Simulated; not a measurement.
The cell below belongs to a search over invented structures; it isn't taken from experiment.

Input and command of a plane-wave DFT calculation:

```yaml
crystal:
  lattice:
    - [6.9779218768, 0.0, 0.0]
    - [-3.4889609384, 6.0430576109, 0.0]
    - [0.0, 0.0, 6.3101648015]
  atoms:
    - { symbol: W, position: [0.0, 0.0, 0.0] }
    - { symbol: Br, position: [0.0, 0.7106403917, 0.7733293118] }
    - { symbol: Br, position: [0.7106403917, 0.7106403917, 0.2266706882] }
    - { symbol: Br, position: [0.2893596083, 0.0, 0.2266706882] }
    - { symbol: Br, position: [0.7106403917, 0.0, 0.7733293118] }
    - { symbol: Br, position: [0.0, 0.2893596083, 0.2266706882] }
    - { symbol: Br, position: [0.2893596083, 0.2893596083, 0.7733293118] }
basis:
  ecutwfc: 420
kpoints:
  mp_grid: { grid: [6, 6, 4] }
hamiltonian:
  xc: pbe
scf:
  occupations: { method: fixed }
output:
  forces: true
  stress: true
  eigenvalues: true
relax:
  adjacent_minimum: "off"
  f_tol: 0.001
  max_steps: 60
  cell: { stress_tol: 0.01 }
```

```bash
dft run input.yaml --threads 3 --pin off --max-ram 7680MiB --backend cpu --events-out ev --progress --plain --runs-dir out
```

Processor: Intel(R) Xeon(R) Processor @ 2.70GHz, 3 threads, on a host shared with other jobs.

Task: How long does it run, and how much memory does it take?

Result: About 65 s, peak memory 0.68 GiB. It solves 35 bands at 24 k points (after reduction by symmetry) with about 5259 plane waves (on the last cell), in 68 SCF iterations over 9 ionic steps.
